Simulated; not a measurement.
An input:

```yaml
crystal:
  lattice:
    - [1.7138772751, 0.0, 0.0]
    - [-0.8569386375, 1.4842612592, 0.0]
    - [0.0, 0.0, 13.7296841409]
  atoms:
    - { symbol: C, position: [0.0, 0.0, 0.0] }
    - { symbol: C, position: [1.0, 1.0, 0.5] }
    - { symbol: C, position: [0.3333333333, 0.6666666667, 0.25] }
    - { symbol: C, position: [0.6666666667, 0.3333333333, 0.75] }
hamiltonian:
  xc: r2scan
  pseudopotentials:
    kind: paw
    paw:
      C: "pseudopotentials/C.paw"
basis:
  ecutwfc: 500
  fft_grid_basis: typed
kpoints:
  mp_grid: { grid: [23, 23, 3], shift: [0, 0, 0] }
magnetization:
  spin_polarized: false
scf:
  occupations: { method: fermi_dirac, width: 0.1 }
  lower_state_search: "off"
output:
  stress: true
  write_density: true
  write_potential: true
  elf: true
  volumetric_format: npy
```

Output

```
Engine: dft, x86_64-unknown-linux-gnu
Pseudopotentials: kind: paw
Pseudopotential: C, paw, valence charge 4, recommended cutoff 500 eV (meta_gga) 
Functional definition: r2SCAN
  parameter k0 = 0.174
  parameter k1 = 0.065
  parameter a1 = 4.9479
  exchange = r2scan_x(k0 = k0, k1 = k1, a1 = a1)
  correlation = r2scan_c
Crystal: 4 atoms, lattice volume = 34.926 Å³
Basis set: ecut = 500 eV, 897 PW (Γ), exchange–correlation on 60×60×432 points (64 copies of the dense FFT grid, shifted against one another)
Bands: 12, of which v1, the nominal top of the filled ones, is band 8 counted from 1 (7 counted from 0)
Symmetry: 24 space group operations
Space group: P63/mmc (ITA 194), of the structure as read, at distance tolerance 3.3e-5 Å
k-points: 112 of 1587
Non-local potential: C, projectors of the file, l = 0: 2, l = 1: 2, l = 2: 1
PAW form: soft (Blöchl's): semilocal exchange-correlation on the pseudo side does not see the compensation charge
PAW frozen core: C, regenerated for the run's functional (the file was generated under x = pbe(κ = 0.804, μ = 0.2195149727645171), c = pbe(β = 0.06672455060314922))
PAW one-centre angular grid: C, 302 points (default); XC on 239 of its mesh's 2573 points in the sphere
Initial density: superposition of atomic densities (neutral atoms: chi_scale 0, normalization atom), corrected by the library's trained network
Initial wavefunctions: pseudopotential atomic-orbital guess
Functional: x = r2scan, c = r2scan; τ floored in thin density (d = 2e-4 eV/Å³)
SCF iter   1: F=-989.983194 eV  HF=-989.959410 eV  |F-HF|=2.38e-2  |Δ(HF+E_count)|=         —  Δρ=1.54e-2  dr2=4.72e-2  dr2_τ=2.20e-1  ethr=1.77e-3  ⟨swp⟩=4.8  Hψ=17049  notcnv=0  defer=15
automatic band count: the SCF goes on with 16 bands, as 12 were too few: the levels above may hold too much charge
SCF iter   2: F=-989.986838 eV  HF=-989.986888 eV  |F-HF|=5.01e-5  |Δ(HF+E_count)|=   2.75e-2  Δρ=9.63e-3  dr2=1.81e-2  dr2_τ=4.41e-4  ethr=2.95e-4  ⟨swp⟩=2.2  Hψ=3834  notcnv=0  defer=226
SCF iter   3: F=-989.988699 eV  HF=-989.988702 eV  |F-HF|=3.20e-6  |Δ(HF+E_count)|=   1.81e-3  Δρ=1.25e-3  dr2=2.26e-4  dr2_τ=2.48e-5  ethr=1.13e-4  ⟨swp⟩=2.5  Hψ=2877  notcnv=0  defer=226
SCF iter   4: F=-989.988747 eV  HF=-989.988693 eV  |F-HF|=5.37e-5  |Δ(HF+E_count)|=   8.89e-6  Δρ=6.19e-4  dr2=5.86e-5  dr2_τ=4.13e-6  ethr=1.41e-6  ⟨swp⟩=2.4  Hψ=2862  notcnv=0  defer=226
SCF iter   5: F=-989.988763 eV  HF=-989.988763 eV  |F-HF|=2.07e-7  |Δ(HF+E_count)|=   6.97e-5  Δρ=5.67e-5  dr2=1.37e-6  dr2_τ=1.31e-7  ethr=3.66e-7  ⟨swp⟩=2.1  Hψ=2477  notcnv=0  defer=226
SCF iter   6: F=-989.988763 eV  HF=-989.988763 eV  |F-HF|=1.23e-7  |Δ(HF+E_count)|=   7.78e-8  Δρ=3.58e-5  dr2=3.76e-7  dr2_τ=2.32e-8  ethr=8.59e-9  ⟨swp⟩=2.1  Hψ=2256  notcnv=0  defer=226
SCF iter   7: F=-989.988763 eV  HF=-989.988763 eV  |F-HF|=8.24e-9  |Δ(HF+E_count)|=   1.91e-8  Δρ=1.77e-5  dr2=5.67e-8  dr2_τ=4.14e-9  ethr=6.25e-10  ⟨swp⟩=8.3  Hψ=9802  notcnv=0
SCF 1 converged in 7 iterations: F = -989.988763 eV  dr2 = 5.67e-8
SCF converged after 7 iterations
Free energy (F): -989.988763 eV
Harris-Foulkes:  -989.988763 eV  (|F-HF|=8.24e-9)
Internal energy: -989.953053 eV  (E = F + TS)
E sigma→0 (E₀):  -989.970908 eV
Entropy (-TS):   -0.035710 eV (-8.927 meV/atom)
Fermi energy:    8.097395 eV
--- Per-component energies (eV) ---
  E_band       = -26.632328
  E_kinetic    = 341.181370
  E_local      = -533.510444  (includes V_loc(G=0)·N_el)
  E_nonlocal   = 105.992837
  E_hartree    = 160.893821
  E_xc         = -183.761470
  E_vxc        = -256.160181  (∫ρ·V_xc dr)
  E_paw        = -398.929053  (= ΣΔE_a)
  E_vpaw       = -20.967215  (= ΣTr[D̂ρ^β])
  E_aug_tail   = 0.000011  (compensation charges beyond the density's cutoff)
  E_vtau       = 15.045554  (kinetic-family band-sum trace: ∫τ·v_τ [+ j·A + Jᵃ·Aᵃ] dr)
  E_ewald      = -481.721029
  E_core_change = -0.099095  (= ΣΔE_core)
  E_smearing   = -0.035710  (= −TS)
  E_closure    = 0.000000  (closes the sum)
  Σ components = -989.988763   (vs F -989.988763, Δ=0.00e0)
--- Stress (GPa, compression-positive) ---
       -0.294732      -0.000000       0.000000
       -0.000000      -0.294732      -0.000000
        0.000000      -0.000000      -1.178723
  P = ⅓ Tr σ = -0.5894 GPa (-5.894 kbar)
--- Band table (eV; the first three rows and the last of 112) ---
  k-point 0: bands = ["-14.7821", "-14.6760", "-14.6758", "-14.5649", "-1.8728", "-1.0798", "-1.0796", "-0.1241", "11.5979", "14.2958", "14.2958", "18.4469", "24.7772", "25.7130", "25.7130", "25.7147"]
  k-point 1: bands = ["-14.7681", "-14.7296", "-14.6210", "-14.5800", "-1.7732", "-1.4915", "-0.6285", "-0.2656", "11.9364", "12.8863", "15.9763", "17.6216", "25.7133", "25.7133", "25.7140", "25.7140"]
  k-point 2: bands = ["-14.6784", "-14.5728", "-14.5727", "-14.4622", "-1.7484", "-0.9569", "-0.9568", "-0.0032", "11.7122", "14.4054", "14.4054", "18.5588", "24.3788", "25.3298", "25.3299", "25.3670"]
  k-point 111: bands = ["0.8341", "0.8403", "0.8574", "0.8637", "2.5442", "2.5446", "2.5458", "2.5461", "8.2490", "8.2503", "8.2552", "8.2575", "12.7059", "12.7277", "12.7847", "12.8045"]
```

Command:

```sh
dft run input.yaml --threads 1 --pin off --max-ram 3584MiB --backend cpu --events-out ev --progress --plain --runs-dir out
```

On 1 thread of Intel(R) Xeon(R) Platinum 8259CL CPU @ 2.50GHz (Skylake/Cascade Lake) (shared host) this took about 16 s of wall time and 16 s of CPU time.
